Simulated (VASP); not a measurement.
# TiTe₂: refit of a machine-learned force field

TiTe₂, P-3m1 (no. 164), 72 atoms in the cell. PBE with D3(BJ), machine-learned force field (refit); PAW potentials Te, Ti (PBE set).

Atoms in the training cell: 72; Temperature the field is meant for (K): 300.

## Input

INCAR.step1:
```
SYSTEM = TiTe2
ML_LMLFF = .TRUE.
ML_MODE = refit
LWAVE = .FALSE.
LCHARG = .FALSE.
ML_AFILT2 = 5E-4
ML_RCUT1 = 10.0
ML_NHYP = 3
ML_EPS_LOW = 1E-13
ML_LMAX2 = 6
```

INCAR.step2:
```
SYSTEM = TiTe2
ML_LMLFF = .TRUE.
ML_MODE = run
LWAVE = .FALSE.
LCHARG = .FALSE.
IBRION = 11
ISIF = 2
NSW = 14
ISYM = 0
ML_IERR = 1
ML_OUTPUT_MODE = 1
```

INCAR.step3:
```
SYSTEM = TiTe2
ML_LMLFF = .TRUE.
ML_MODE = run
LWAVE = .FALSE.
LCHARG = .FALSE.
IBRION = 0
NSW = 300
POTIM = 3
TEBEG = 300
TEEND = 300
ISYM = 0
MDALGO = 3
LANGEVIN_GAMMA = 10 10
ISIF = 2
RANDOM_SEED = 43501 0 0
ML_OUTBLOCK = 10
NBLOCK = 300
ML_IERR = 50
```

KPOINTS:
```
k-points
0
Gamma
  1 1 1
```

POSCAR.step1:
```
TiTe2
1.0
   11.3310000000      0.0000000000      0.0000000000
    0.0000000000     13.0839118004      0.0000000000
    0.0000000000      0.0000000000     12.9960000000
Te Ti
48 24
Direct
    0.0000000000      0.1666666667      0.3686000000
    0.0000000000      0.1666666667      0.8686000000
    0.3333333333      0.1666666667      0.3686000000
    0.3333333333      0.1666666667      0.8686000000
    0.1666666666      0.4166666667      0.3686000000
    0.1666666666      0.4166666667      0.8686000000
    0.0000000000      0.6666666667      0.3686000000
    0.0000000000      0.6666666667      0.8686000000
    0.6666666666      0.1666666667      0.3686000000
    0.6666666666      0.1666666667      0.8686000000
    0.5000000000      0.4166666667      0.3686000000
    0.5000000000      0.4166666667      0.8686000000
    0.3333333333      0.6666666667      0.3686000000
    0.3333333333      0.6666666667      0.8686000000
    0.1666666666      0.9166666667      0.3686000000
    0.1666666666      0.9166666667      0.8686000000
    0.8333333333      0.4166666667      0.3686000000
    0.8333333333      0.4166666667      0.8686000000
    0.6666666667      0.6666666667      0.3686000000
    0.6666666667      0.6666666667      0.8686000000
    0.5000000000      0.9166666667      0.3686000000
    0.5000000000      0.9166666667      0.8686000000
    0.8333333333      0.9166666667      0.3686000000
    0.8333333333      0.9166666667      0.8686000000
    0.1666666667      0.0833333333      0.1314000000
    0.1666666667      0.0833333333      0.6314000000
    0.5000000000      0.0833333333      0.1314000000
    0.5000000000      0.0833333333      0.6314000000
    0.3333333334      0.3333333333      0.1314000000
    0.3333333334      0.3333333333      0.6314000000
    0.1666666667      0.5833333333      0.1314000000
    0.1666666667      0.5833333333      0.6314000000
    0.8333333333      0.0833333333      0.1314000000
    0.8333333333      0.0833333333      0.6314000000
    0.6666666667      0.3333333333      0.1314000000
    0.6666666667      0.3333333333      0.6314000000
    0.5000000000      0.5833333333      0.1314000000
    0.5000000000      0.5833333333      0.6314000000
    0.3333333334      0.8333333333      0.1314000000
    0.3333333334      0.8333333333      0.6314000000
    0.0000000000      0.3333333333      0.1314000000
    0.0000000000      0.3333333333      0.6314000000
    0.8333333334      0.5833333333      0.1314000000
    0.8333333334      0.5833333333      0.6314000000
    0.6666666667      0.8333333333      0.1314000000
    0.6666666667      0.8333333333      0.6314000000
    0.0000000000      0.8333333333      0.1314000000
    0.0000000000      0.8333333333      0.6314000000
    0.0000000000      0.0000000000      0.0000000000
    0.0000000000      0.0000000000      0.5000000000
    0.3333333333      0.0000000000      0.0000000000
    0.3333333333      0.0000000000      0.5000000000
    0.1666666667      0.2500000000      0.0000000000
    0.1666666667      0.2500000000      0.5000000000
    0.0000000000      0.5000000000      0.0000000000
    0.0000000000      0.5000000000      0.5000000000
    0.6666666667      0.0000000000      0.0000000000
    0.6666666667      0.0000000000      0.5000000000
    0.5000000000      0.2500000000      0.0000000000
    0.5000000000      0.2500000000      0.5000000000
    0.3333333333      0.5000000000      0.0000000000
    0.3333333333      0.5000000000      0.5000000000
    0.1666666667      0.7500000000      0.0000000000
    0.1666666667      0.7500000000      0.5000000000
    0.8333333333      0.2500000000      0.0000000000
    0.8333333333      0.2500000000      0.5000000000
    0.6666666667      0.5000000000      0.0000000000
    0.6666666667      0.5000000000      0.5000000000
    0.5000000000      0.7500000000      0.0000000000
    0.5000000000      0.7500000000      0.5000000000
    0.8333333333      0.7500000000      0.0000000000
    0.8333333333      0.7500000000      0.5000000000
```

POSCAR.step2:
```
TiTe2
1.0
   11.116244000000      0.000000000000      0.000000000000
    0.000000000000     12.835933000000      0.000000000000
    0.000000000000      0.000000000000     12.749687000000
Te Ti
48 24
Direct
    0.001498520000      0.153671940000      0.362283550000
    0.015158750000      0.169590860000      0.850235670000
    0.335928380000      0.164444730000      0.353125240000
    0.347111390000      0.160747840000      0.849544960000
    0.159510250000      0.407511970000      0.342031210000
    0.179286480000      0.427507310000      0.848016090000
    0.003184910000      0.662581430000      0.344658100000
    0.007038140000      0.674383840000      0.865575300000
    0.681263310000      0.160195720000      0.365403520000
    0.691198360000      0.170937570000      0.860499710000
    0.495930690000      0.412203660000      0.358889650000
    0.507838960000      0.412179660000      0.848982860000
    0.335702340000      0.655681940000      0.362639780000
    0.339853430000      0.666649710000      0.854973400000
    0.184212320000      0.898054870000      0.347653060000
    0.180216890000      0.924155440000      0.854953820000
    0.838748660000      0.406871120000      0.352724570000
    0.857739240000      0.396502050000      0.862076300000
    0.664615320000      0.656875260000      0.352281820000
    0.685278290000      0.657176910000      0.848641090000
    0.515047140000      0.897619130000      0.362621190000
    0.516200870000      0.919492180000      0.856094420000
    0.836121110000      0.922373110000      0.352917980000
    0.841319740000      0.918337760000      0.851481370000
    0.187692210000      0.082072620000      0.130036810000
    0.176387890000      0.075073430000      0.633426330000
    0.504099090000      0.077874020000      0.128856670000
    0.515563560000      0.073813800000      0.633788930000
    0.348073380000      0.331962560000      0.118629580000
    0.337485680000      0.329032570000      0.622627690000
    0.181245280000      0.581518460000      0.132218930000
    0.164832300000      0.593676670000      0.625781460000
    0.852128200000      0.086655090000      0.127837220000
    0.833021560000      0.073574530000      0.631732480000
    0.672949270000      0.327328970000      0.131086320000
    0.674092300000      0.327469360000      0.618429180000
    0.506413540000      0.575664810000      0.130297330000
    0.488294800000      0.560463770000      0.626414590000
    0.355699800000      0.822803140000      0.118384290000
    0.338302510000      0.813152020000      0.622826390000
    0.033297500000      0.325485080000      0.130139500000
    0.011122820000      0.330785120000      0.631681670000
    0.831912430000      0.579388980000      0.125946600000
    0.851782470000      0.581848570000      0.616315930000
    0.685971070000      0.836595590000      0.127560860000
    0.678139370000      0.824843710000      0.627471280000
    0.021481310000      0.836579010000      0.129171530000
    0.010178270000      0.831823810000      0.628129780000
    0.016938140000      0.005023450000     -0.006879230000
    0.001061460000     -0.007264210000      0.497614250000
    0.347267130000      0.004615390000     -0.013630890000
    0.337487960000     -0.016700880000      0.491016410000
    0.181851580000      0.254304180000     -0.012798340000
    0.166702460000      0.246758220000      0.486604710000
    0.015376960000      0.494222840000      0.002948140000
    0.010017640000      0.492426870000      0.484903030000
    0.686856590000     -0.003057000000     -0.013084390000
    0.677889960000     -0.014051690000      0.496899220000
    0.505784420000      0.245961460000     -0.020526060000
    0.497001610000      0.232811450000      0.493035980000
    0.351435650000      0.499264370000     -0.007157680000
    0.310877530000      0.484217060000      0.483539980000
    0.176068210000      0.756351360000     -0.005711520000
    0.166497150000      0.743203890000      0.484462880000
    0.852303400000      0.245259890000     -0.001646440000
    0.851155220000      0.252024650000      0.499758430000
    0.674410870000      0.485451270000     -0.014651370000
    0.681007010000      0.493244120000      0.491712730000
    0.518166930000      0.744493710000     -0.018596520000
    0.521299010000      0.726698930000      0.496519240000
    0.828881810000      0.744257570000     -0.010702270000
    0.837530310000      0.750935690000      0.484312620000
```

POSCAR.step3:
```
TiTe2
1.0
   22.232487642523      0.000000000000      0.000000000000
    0.000000000000     25.671865450380      0.000000000000
    0.000000000000      0.000000000000     25.499374230186
Te Ti
384 192
Direct
    0.000000000000      0.083333333400      0.184300000000
    0.000000000000      0.083333333400      0.684300000000
    0.000000000000      0.583333333400      0.184300000000
    0.000000000000      0.583333333400      0.684300000000
    0.500000000000      0.083333333400      0.184300000000
    0.500000000000      0.083333333400      0.684300000000
    0.500000000000      0.583333333400      0.184300000000
    0.500000000000      0.583333333400      0.684300000000
    0.000000000000      0.083333333400      0.434300000000
    0.000000000000      0.083333333400      0.934300000000
    0.000000000000      0.583333333400      0.434300000000
    0.000000000000      0.583333333400      0.934300000000
    0.500000000000      0.083333333400      0.434300000000
    0.500000000000      0.083333333400      0.934300000000
    0.500000000000      0.583333333400      0.434300000000
    0.500000000000      0.583333333400      0.934300000000
    0.166666666600      0.083333333400      0.184300000000
    0.166666666600      0.083333333400      0.684300000000
    0.166666666600      0.583333333400      0.184300000000
    0.166666666600      0.583333333400      0.684300000000
    0.666666666600      0.083333333400      0.184300000000
    0.666666666600      0.083333333400      0.684300000000
    0.666666666600      0.583333333400      0.184300000000
    0.666666666600      0.583333333400      0.684300000000
    0.166666666600      0.083333333400      0.434300000000
    0.166666666600      0.083333333400      0.934300000000
    0.166666666600      0.583333333400      0.434300000000
    0.166666666600      0.583333333400      0.934300000000
    0.666666666600      0.083333333400      0.434300000000
    0.666666666600      0.083333333400      0.934300000000
    0.666666666600      0.583333333400      0.434300000000
    0.666666666600      0.583333333400      0.934300000000
    0.083333333300      0.208333333400      0.184300000000
    0.083333333300      0.208333333400      0.684300000000
    0.083333333300      0.708333333400      0.184300000000
    0.083333333300      0.708333333400      0.684300000000
    0.583333333300      0.208333333400      0.184300000000
    0.583333333300      0.208333333400      0.684300000000
    0.583333333300      0.708333333400      0.184300000000
    0.583333333300      0.708333333400      0.684300000000
    0.083333333300      0.208333333400      0.434300000000
    0.083333333300      0.208333333400      0.934300000000
    0.083333333300      0.708333333400      0.434300000000
    0.083333333300      0.708333333400      0.934300000000
    0.583333333300      0.208333333400      0.434300000000
    0.583333333300      0.208333333400      0.934300000000
    0.583333333300      0.708333333400      0.434300000000
    0.583333333300      0.708333333400      0.934300000000
    0.000000000000      0.333333333400      0.184300000000
    0.000000000000      0.333333333400      0.684300000000
    0.000000000000      0.833333333400      0.184300000000
    0.000000000000      0.833333333400      0.684300000000
    0.500000000000      0.333333333400      0.184300000000
    0.500000000000      0.333333333400      0.684300000000
    0.500000000000      0.833333333400      0.184300000000
    0.500000000000      0.833333333400      0.684300000000
    0.000000000000      0.333333333400      0.434300000000
    0.000000000000      0.333333333400      0.934300000000
    0.000000000000      0.833333333400      0.434300000000
    0.000000000000      0.833333333400      0.934300000000
    0.500000000000      0.333333333400      0.434300000000
[... 468 lines left out ...]
    0.333333333400      0.250000000000      0.500000000000
    0.333333333400      0.750000000000      0.000000000000
    0.333333333400      0.750000000000      0.500000000000
    0.833333333300      0.250000000000      0.000000000000
    0.833333333300      0.250000000000      0.500000000000
    0.833333333300      0.750000000000      0.000000000000
    0.833333333300      0.750000000000      0.500000000000
    0.333333333400      0.250000000000      0.250000000000
    0.333333333400      0.250000000000      0.750000000000
    0.333333333400      0.750000000000      0.250000000000
    0.333333333400      0.750000000000      0.750000000000
    0.833333333300      0.250000000000      0.250000000000
    0.833333333300      0.250000000000      0.750000000000
    0.833333333300      0.750000000000      0.250000000000
    0.833333333300      0.750000000000      0.750000000000
    0.250000000000      0.375000000000      0.000000000000
    0.250000000000      0.375000000000      0.500000000000
    0.250000000000      0.875000000000      0.000000000000
    0.250000000000      0.875000000000      0.500000000000
    0.750000000000      0.375000000000      0.000000000000
    0.750000000000      0.375000000000      0.500000000000
    0.750000000000      0.875000000000      0.000000000000
    0.750000000000      0.875000000000      0.500000000000
    0.250000000000      0.375000000000      0.250000000000
    0.250000000000      0.375000000000      0.750000000000
    0.250000000000      0.875000000000      0.250000000000
    0.250000000000      0.875000000000      0.750000000000
    0.750000000000      0.375000000000      0.250000000000
    0.750000000000      0.375000000000      0.750000000000
    0.750000000000      0.875000000000      0.250000000000
    0.750000000000      0.875000000000      0.750000000000
    0.416666666600      0.375000000000      0.000000000000
    0.416666666600      0.375000000000      0.500000000000
    0.416666666600      0.875000000000      0.000000000000
    0.416666666600      0.875000000000      0.500000000000
    0.916666666600      0.375000000000      0.000000000000
    0.916666666600      0.375000000000      0.500000000000
    0.916666666600      0.875000000000      0.000000000000
    0.916666666600      0.875000000000      0.500000000000
    0.416666666600      0.375000000000      0.250000000000
    0.416666666600      0.375000000000      0.750000000000
    0.416666666600      0.875000000000      0.250000000000
    0.416666666600      0.875000000000      0.750000000000
    0.916666666600      0.375000000000      0.250000000000
    0.916666666600      0.375000000000      0.750000000000
    0.916666666600      0.875000000000      0.250000000000
    0.916666666600      0.875000000000      0.750000000000
```

1 further input file isn't shown.

Commands (each step's output is kept before the next begins):
```
cat potpaw_PBE.64/Te/POTCAR potpaw_PBE.64/Ti/POTCAR > POTCAR
cp ../ML_AB.train ML_AB
cp INCAR.step1 INCAR
cp POSCAR.step1 POSCAR
mpirun -np 8 vasp_gam > vasp.out
cp ML_FFN ML_FF
# POSCAR.test: 13 further structures after the one in POSCAR, taken evenly from XDATCAR of a force-field run
cp INCAR.step2 INCAR
cp POSCAR.step2 POSCAR
mpirun -np 8 vasp_gam < POSCAR.test > vasp.out
cp INCAR.step3 INCAR
cp POSCAR.step3 POSCAR
mpirun -np 8 vasp_gam > vasp.out
```

## Result

- Force error on fresh DFT frames (meV/Å): 62.8
- Energy error on fresh frames (meV/atom): 1.83
- Stress error on fresh frames (kbar): 6.82
- Force error on the frames not used to choose settings (meV/Å): 65.0
- Force error on the training data (meV/Å): 56.1
- Energy error on the training data (meV/atom): 2.663
- Training structures: 105
- Local reference configurations: 557
- Time for an MD step (ms): 14.9
- Atoms in that MD run: 576
- Largest spilling factor: 0.0000

The last step only times the field: an MD step of 576 atoms takes 14.9 ms.

No INCAR names the functional, since the energies and forces come from ML_AB, computed with PBE.

The forces of the test frames spread by 424 meV/Å, so the field's error is 14.8 % of them.

ML_LOGFILE:
```
ML_LOGFILE 0.2.5

* MEMORY INFORMATION ********************

Estimated memory consumption for ML force field generation (MB):

Persistent allocations for force field  :     83.0
|
|-- CMAT for basis  :      0.5
|-- SINV for basis  :      0.5
|-- FMAT for basis  :      0.0
|-- DESC for basis  :      1.3
|-- DESC product matrix  :      0.3

Persistent allocations for ab initio data     :      2.8
|
|-- Ab initio data  :      0.0
|-- Ab initio data (new)  :      2.8

Temporary allocations for sparsification  :      0.0
|
|-- SVD matrices  :      0.0

Other temporary allocations  :     46.2
|
|-- Descriptors  :      0.0
|-- Regression  :      0.0
|-- Prediction  :     46.2

Total memory consumption  :    132.0

********************

* MACHINE LEARNING SETTINGS ********************

General settings
------------------------------------------------------------
Machine learning operation mode in strings (supertag)  :           run (I) ML_MODE
Machine learning operation mode  :             2     ML_ISTART
Machine learning force field type  :        kernel     ML_TYPE
Controls the verbosity of the output at each MD step when machine learning is used  :             0     ML_OUTPUT_MODE
[... 203 lines left out ...]

Program part                                         system clock (sec)       cpu time (sec)
---------------------------------------------------|--------------------|-------------------
Setup (file I/O, parameters,...)                   |              0.188 |              0.160
Descriptor and design matrix                       |              0.000 |              0.000
Sparsification of configurations                   |              0.002 |              0.003
Regression                                         |              0.000 |              0.000
Prediction                                         |              4.462 |              3.729
---------------------------------------------------|--------------------|-------------------
TOTAL                                              |              4.653 |              3.892

********************
```

ML_LOGFILE.step1:
```
ML_LOGFILE 0.2.5

* MEMORY INFORMATION ********************

Estimated memory consumption for ML force field generation (MB):

Persistent allocations for force field  :    136.0
|
|-- CMAT for basis  :      2.3
|-- SINV for basis  :      0.8
|-- FMAT for basis  :     48.5
|-- DESC for basis  :      1.8
|-- DESC product matrix  :      0.5

Persistent allocations for ab initio data     :      0.7
|
|-- Ab initio data  :      0.6
|-- Ab initio data (new)  :      0.1

Temporary allocations for sparsification  :     12.4
|
|-- SVD matrices  :     12.3

Other temporary allocations  :      9.2
|
|-- Descriptors  :      3.7
|-- Regression  :      1.5
|-- Prediction  :      4.0

Total memory consumption  :    158.3

********************

* MACHINE LEARNING SETTINGS ********************

General settings
------------------------------------------------------------
Machine learning operation mode in strings (supertag)  :         refit (I) ML_MODE
Machine learning operation mode  :             4     ML_ISTART
Machine learning force field type  :        kernel     ML_TYPE
Controls the verbosity of the output at each MD step when machine learning is used  :             1     ML_OUTPUT_MODE
[... 186 lines left out ...]

Program part                                         system clock (sec)       cpu time (sec)
---------------------------------------------------|--------------------|-------------------
Setup (file I/O, parameters,...)                   |              0.163 |              0.132
Descriptor and design matrix                       |              0.017 |              0.017
Sparsification of configurations                   |              0.106 |              0.092
Regression                                         |              1.584 |              1.328
Prediction                                         |              3.237 |              2.713
---------------------------------------------------|--------------------|-------------------
TOTAL                                              |              5.106 |              4.282

********************
```

ML_LOGFILE.step2:
```
ML_LOGFILE 0.2.5

* MEMORY INFORMATION ********************

Estimated memory consumption for ML force field generation (MB):

Persistent allocations for force field  :     82.5
|
|-- CMAT for basis  :      0.5
|-- SINV for basis  :      0.5
|-- FMAT for basis  :      0.0
|-- DESC for basis  :      1.3
|-- DESC product matrix  :      0.3

Persistent allocations for ab initio data     :      0.4
|
|-- Ab initio data  :      0.0
|-- Ab initio data (new)  :      0.4

Temporary allocations for sparsification  :      0.0
|
|-- SVD matrices  :      0.0

Other temporary allocations  :      8.0
|
|-- Descriptors  :      0.0
|-- Regression  :      0.0
|-- Prediction  :      8.0

Total memory consumption  :     90.8

********************

* MACHINE LEARNING SETTINGS ********************

General settings
------------------------------------------------------------
Machine learning operation mode in strings (supertag)  :           run (I) ML_MODE
Machine learning operation mode  :             2     ML_ISTART
Machine learning force field type  :        kernel     ML_TYPE
Controls the verbosity of the output at each MD step when machine learning is used  :             1 (I) ML_OUTPUT_MODE
[... 203 lines left out ...]

Program part                                         system clock (sec)       cpu time (sec)
---------------------------------------------------|--------------------|-------------------
Setup (file I/O, parameters,...)                   |              0.172 |              0.160
Descriptor and design matrix                       |              0.000 |              0.000
Sparsification of configurations                   |              0.003 |              0.003
Regression                                         |              0.000 |              0.000
Prediction                                         |              0.028 |              0.028
---------------------------------------------------|--------------------|-------------------
TOTAL                                              |              0.203 |              0.191

********************
```

Limits: The settings are judged on half of the 14 test frames, all at one temperature; the other half is kept to check the outcome.

VASP 6.6.1 took 16 s on 8 cores (Intel Xeon 6975P-C (Granite Rapids)), a shared host.
